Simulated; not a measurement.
Method: DFT PBE, scalar-relativistic, plane waves, PAW. Settings: cutoff 420 eV, Γ-centred meshes spaced at most about 0.3 Å⁻¹, and about 0.25 Å⁻¹ or finer for metals (2π included), Gaussian smearing. No spin polarisation.

All energies are static (0 K, no zero-point motion).

Two relaxed structures of Zn3GeN:

A.

```cif
data_structure
_symmetry_space_group_name_H-M 'Pm-3m'
_symmetry_Int_Tables_number 221
_cell_length_a 4.6803
_cell_length_b 4.6803
_cell_length_c 4.6803
_cell_angle_alpha 90.000
_cell_angle_beta 90.000
_cell_angle_gamma 90.000
_cell_volume 102.53
loop_
_atom_site_label
_atom_site_type_symbol
_atom_site_symmetry_multiplicity
_atom_site_Wyckoff_symbol
_atom_site_fract_x
_atom_site_fract_y
_atom_site_fract_z
_atom_site_occupancy
Zn1 Zn 3 d 0.00000 0.00000 0.50000 1
Ge1 Ge 1 a 0.00000 0.00000 0.00000 1
N1 N 1 b 0.50000 0.50000 0.50000 1
```

B.

```cif
data_structure
_symmetry_space_group_name_H-M 'Pm-3m'
_symmetry_Int_Tables_number 221
_cell_length_a 4.1894
_cell_length_b 4.1894
_cell_length_c 4.1894
_cell_angle_alpha 90.000
_cell_angle_beta 90.000
_cell_angle_gamma 90.000
_cell_volume 73.53
loop_
_atom_site_label
_atom_site_type_symbol
_atom_site_symmetry_multiplicity
_atom_site_Wyckoff_symbol
_atom_site_fract_x
_atom_site_fract_y
_atom_site_fract_z
_atom_site_occupancy
Zn1 Zn 3 c 0.50000 0.50000 0.00000 1
Ge1 Ge 1 a 0.00000 0.00000 0.00000 1
N1 N 1 b 0.50000 0.50000 0.50000 1
```

**Question.** Which arrangement of the elements on these sites is preferred, and by what margin?

**Answer.** B is lower, by 0.99 eV/atom. The two share one framework of sites and differ in which element sits where. A has the antiperovskite type, space group Pm-3m (No. 221), 20.5 Å³/atom and no gap on its mesh; B has the antiperovskite type, space group Pm-3m (No. 221), 14.7 Å³/atom and no gap. Counting Ge or N atoms around Zn (for each partner element, those within 1.25 times its shortest distance or 1.15 times the sum of covalent radii, where it is the nearest in units of that sum or under 1.3), A has Zn 2 and B has Zn 6. The denser one is the lower, and pressure would at first widen the difference. Even the lower one lies +0.40 eV/atom against the reference forms of the elements (uncorrected), so neither is stable at this level. Both come from invented guesses. The lowest form computed isn't among them: it has space group P4mm (No. 99), 15.9 Å³/atom and lies 206 meV/atom below the best shown.
